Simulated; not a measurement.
All numbers below come from DFT PBE, scalar-relativistic, plane waves, PAW. Settings: cutoff 420 eV, Γ-centred meshes spaced at most about 0.3 Å⁻¹, and about 0.25 Å⁻¹ or finer for metals (2π included), Gaussian smearing. No spin polarisation.

Temperature and zero-point effects are left out.

Task: Order these relaxed structures of BSe by energy, lowest first, with the energy over the lowest of them.
1.

```
CELL_PARAMETERS angstrom
3.88206 0.00000 0.00000
0.00000 3.88206 0.00000
0.00000 0.00000 5.81240
ATOMIC_POSITIONS crystal
B 0.50000 0.50000 0.00000
B 0.00000 0.00000 0.00000
Se 0.50000 0.00000 0.17087
Se 0.00000 0.50000 0.82913
```

2.

```
CELL_PARAMETERS angstrom
0.00000 2.49106 2.49106
2.49106 0.00000 2.49106
2.49106 2.49106 0.00000
ATOMIC_POSITIONS crystal
B 0.75000 0.75000 0.75000
Se 0.00000 0.00000 0.00000
```

3.

```
CELL_PARAMETERS angstrom
1.53228 -3.96250 0.00000
1.53228 3.96250 0.00000
0.00000 0.00000 3.07103
ATOMIC_POSITIONS crystal
B 0.50000 0.50000 0.50000
Se 0.00000 0.00000 0.00000
```

Result: 1 (0 meV/atom), 2 (223 meV/atom), 3 (337 meV/atom). Forms: cell 1 anti-litharge type, P4/nmm; cell 2 zinc blende type, F-43m; cell 3 Cmmm. Counting Se atoms around B (those within 1.25 times the shortest such distance or 1.15 times the sum of covalent radii): cell 1 has B 4; cell 2 has B 4; cell 3 has B 4. All come from invented guesses. The lowest form computed isn't among them: it has space group P6_3mc (No. 186), 16.8 Å³/atom and lies 6 meV/atom below the best shown. Even the lowest of the cells shown lies +0.70 eV/atom against the elements.

Weakly bound directions are ill-defined at this level, which has no dispersion term (P4/nmm, Cmmm), and this can change margins and order among such cells. In F-43m, Cmmm an odd number of electrons in the primitive cell allows no gap without spin; a larger cell or a magnetic state could open one. Cells relaxed within their symmetry can be saddle points. Some structure types and database cells were kept out of the candidates from the start, so a known form may be missing.
